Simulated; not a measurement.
All numbers below come from DFT PBE, scalar-relativistic, plane waves, PAW. Settings: cutoff 420 eV, Γ-centred meshes spaced at most about 0.3 Å⁻¹, and about 0.25 Å⁻¹ or finer for metals (2π included), Gaussian smearing. No spin polarisation.

All energies are static (0 K, no zero-point motion). Both are relaxed sheets, periodic along a and b.

Compare these two cells of CdO, each relaxed at this level.

A. Layer group p4/mmm (No. 61), a = 3.158 Å, b = 3.158 Å, γ = 90.0°, thickness 0.00 Å between the outermost nuclei. Cd at height 0.00 Å has 4 O at 2.23 Å; O at height 0.00 Å has 4 Cd at 2.23 Å.

B. Layer group p4/nmm (No. 64), a = 3.238 Å, b = 3.238 Å, γ = 90.0°, thickness 2.47 Å between the outermost nuclei. Cd at height 0.01 Å has 5 O at 2.29–2.46 Å; O at height 2.47 Å has 5 Cd at 2.29–2.46 Å.

Question: Which would you expect to be lower, and how large is the difference?

Answer: B is lower, by 133 meV/atom. A has layer group p4/mmm (No. 61), 5.0 Å²/atom and no gap on its mesh; B has layer group p4/nmm (No. 64), 2.6 Å²/atom and no gap. Counting O atoms around Cd (those within 1.25 times the shortest such distance or 1.15 times the sum of covalent radii), A has Cd 4 and B has Cd 5. Both come from invented guesses.

Cells relaxed within their symmetry can be saddle points.
